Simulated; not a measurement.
Method: DFT PBE, scalar-relativistic, plane waves, PAW. The screen uses 420 eV, coarse Γ-centred meshes (up to 0.6 Å⁻¹ on the start cell), Gaussian smearing of 0.15 eV, tolerances of 0.08 eV/Å and 0.8 GPa and 16 steps at most, with the symmetry of each start kept. Magnetic atoms start with parallel moments. Energies are free energies per atom, good to about 0.1 eV/atom between metallic cells, end volumes are rough, and groups of ends are read at 0.1 Å.

Two unrelaxed guesses for VPdCl4:

A.

```yaml
crystal:
  lattice:
    - [3.11324, -3.63589, 0.00000]
    - [3.11324, 3.63589, 0.00000]
    - [0.00000, 0.00000, 6.24426]
  atoms:
    - { symbol: V, position: [0.00000, 0.00000, 0.00000] }
    - { symbol: Pd, position: [0.50000, 0.50000, 0.50000] }
    - { symbol: Cl, position: [0.59488, 0.40512, 0.00000] }
    - { symbol: Cl, position: [0.09424, 0.90576, 0.50000] }
    - { symbol: Cl, position: [0.90576, 0.09424, 0.50000] }
    - { symbol: Cl, position: [0.40512, 0.59488, 0.00000] }
```

B.

```yaml
crystal:
  lattice:
    - [2.93560, -3.61820, 0.00000]
    - [2.93560, 3.61820, 0.00000]
    - [0.00000, 0.00000, 8.04899]
  atoms:
    - { symbol: V, position: [0.00000, 0.00000, 0.00000] }
    - { symbol: Pd, position: [0.50000, 0.50000, 0.00000] }
    - { symbol: Cl, position: [0.50000, 0.50000, 0.50000] }
    - { symbol: Cl, position: [0.00000, 0.50000, 0.00000] }
    - { symbol: Cl, position: [0.50000, 0.00000, 0.00000] }
    - { symbol: Cl, position: [0.00000, 0.00000, 0.50000] }
```

Task: Does the order of the two change on relaxation?

Result: As given, B is lower by 5.31 eV/atom. Relaxed, B is lower by 0.52 eV/atom, so the order holds. A goes from Cmmm at 23.6 Å³/atom to Cmmm at 28.4 Å³/atom and gains 5.60 eV/atom. B goes from Cmmm at 28.5 Å³/atom to Cmmm at 20.9 Å³/atom and gains 0.81 eV/atom. The closest pair in A goes from Cl–Cl at 1.37 Å to V–Cl at 2.17 Å. The closest pair in B goes from Pd–Cl and V–Cl at 2.33 Å to Pd–Cl and V–Cl at 2.39 Å. At the end: counting Cl atoms around Pd and V (those within 1.25 times the shortest such distance or 1.15 times the sum of covalent radii), A has V 2, Pd 2 and B has V 6, Pd 6.

No dispersion correction is applied, so the spacing and binding between layers, chains or molecules are poorly described (Cmmm at 28.4 Å³/atom), and this can change margins and order among such cells. No Hubbard U is applied to the 3d shell of V. Other magnetic orders may lie lower.

Time and hardware: of two of the runs behind this (PBE cell relaxation; inputs of 6 atoms), the shorter took 2.2 min of wall time and the longer 2.4 min, on one thread of Arm Neoverse V1. Launch command: `dft run input.yaml --threads 1 --pin off --max-ram 2560MiB --backend cpu --events-out ev --progress --plain --runs-dir out`. The hosts were shared, so the times are rough. The program was a development build.
